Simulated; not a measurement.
A plane-wave DFT run (scalar-relativistic PAW potentials unless the input names others): input and command.

```yaml
crystal:
  lattice:
    - [1.7476791967, 1.0090230547, 8.1240186111]
    - [-1.7476791967, 1.0090230547, 8.1240186111]
    - [0.0, -2.0180461094, 8.1240186111]
  atoms:
    - { symbol: Ti, position: [0.1105306477, 0.1105306477, 0.1105306477] }
    - { symbol: Ti, position: [0.8894693523, 0.8894693523, 0.8894693523] }
    - { symbol: Be, position: [0.5, 0.5, 0.5] }
    - { symbol: Be, position: [0.0, 0.0, 0.0] }
    - { symbol: Be, position: [0.7052838926, 0.7052838926, 0.7052838926] }
    - { symbol: Be, position: [0.6154554558, 0.6154554558, 0.6154554558] }
    - { symbol: Be, position: [0.3845445442, 0.3845445442, 0.3845445442] }
    - { symbol: Be, position: [0.2947161074, 0.2947161074, 0.2947161074] }
basis:
  ecutwfc: 420
kpoints:
  mp_grids: { grid: [12, 12, 12] }
hamiltonian:
  xc: pbe
scf:
  occupations: { method: gaussian, width: 0.1 }
  max_iter: 80
output:
  forces: true
  eigenvalues: true
  stress: true
```

```bash
dft run input.yaml --threads 1 --pin off --max-ram 2560MiB --backend cpu --events-out ev --progress --plain --runs-dir out
```

Problem. What is wrong with this input?

Solution. The program refuses it, because of a misspelt key (the key kpoints.mp_grid typed as mp_grids). With the key spelt rightly it is accepted.

Abridged log:
```
Error: YAML parse error: error: line 18 column 3: unknown field `mp_grids`, expected one of mp_grid, list, band_path, initial_grid, further_shifts
  --> <input>:18:3
   |
16 |   ecutwfc: 420
17 | kpoints:
18 |   mp_grids: { grid: [12, 12, 12] }
   |   ^ unknown field `mp_grids`, expected one of mp_grid, list, band_path, initial_grid, further_shifts
19 | hamiltonian:
20 |   xc: pbe
   |
```